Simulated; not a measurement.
Relaxed sheet of MgI2 (a trial structure of the 1H type), cell area A = 14.128 Å²:

```yaml
crystal:
  lattice:
    - [4.03902, 0.00000, 0.00000]
    - [-2.01951, 3.49790, 0.00000]
    - [0.00000, 0.00000, 32.00000]
  periodic: [true, true, false]
  atoms:
    - { symbol: Mg, position: [0.00000, 0.00000, 0.50000] }
    - { symbol: I, position: [0.33333, 0.66667, 0.55762] }
    - { symbol: I, position: [0.33333, 0.66667, 0.44238] }
```

Method: DFT PBE+D3(BJ), scalar-relativistic, plane waves, PAW. Plane waves to 420 eV, a k mesh through Γ of 6×6×1 on the computed 3-atom cell and Gaussian smearing (0.02 eV); no spin polarisation. No periodic images along c.

Under biaxial strain, atoms relaxed, stress positive in compression; ΔE is the free energy at this smearing, of which the stress is the derivative:

```
strain (%)  σxx (N/m)  σyy (N/m)  ΔE (meV/cell) thickness (Å)
        -2      1.198      1.198          20.17          3.709
        +2     -0.988     -0.988          18.25          3.670
```

Q: Which in-plane elastic constants follow from the stresses?

A: With εxx = εyy = ε the tension along x is (C11 + C12)ε. The central difference gives C11 + C12 = (1.198 − (-0.988))/0.04 = 54.6 N/m and C22 + C12 = 54.6 N/m. The layer modulus for a change of area, (C11 + C22 + 2C12)/4, is 27.3 N/m.

Q: Do the energies agree?

A: The second difference [ΔE(−ε) + ΔE(+ε)]/(A·ε²) = (20.17 + 18.25) meV/(14.128 Å² × 0.0004) × 16.02 N/m per eV/Å² = 108.9 N/m should equal C11 + C22 + 2C12 = 109.3 N/m; they differ by 0.4 %, so the two routes agree. The stress in compression and in tension differ in size because of the third-order constants.

Q: The unstrained thickness between the outer atoms is 3.687 Å. How does it respond?

A: d ln t/dε = (3.670 − 3.709)/(3.687 × 0.04) = -0.26: the sheet thins as it is stretched, as its bonds turn towards the plane.

Q: The gap on the k mesh is 2.746 eV at −2 %, 2.919 eV unstrained and 3.028 eV at +2 %. What is its slope?

A: On the stretched side 54 meV a percent, on the compressed side 87 meV a percent. The slopes differ, though both band edges stay at the same k points of the mesh: the gap curves with strain, or bands of different character cross there.

Wall-clock times with 3 atoms in the input, where recorded: PBE+D3(BJ) cell relaxation, 36 s; PBE+D3(BJ) relaxation (5 runs), 69 to 86 s each. They ran on one thread (processor not recorded). Each time covers all that its run computed. The program was a development build.
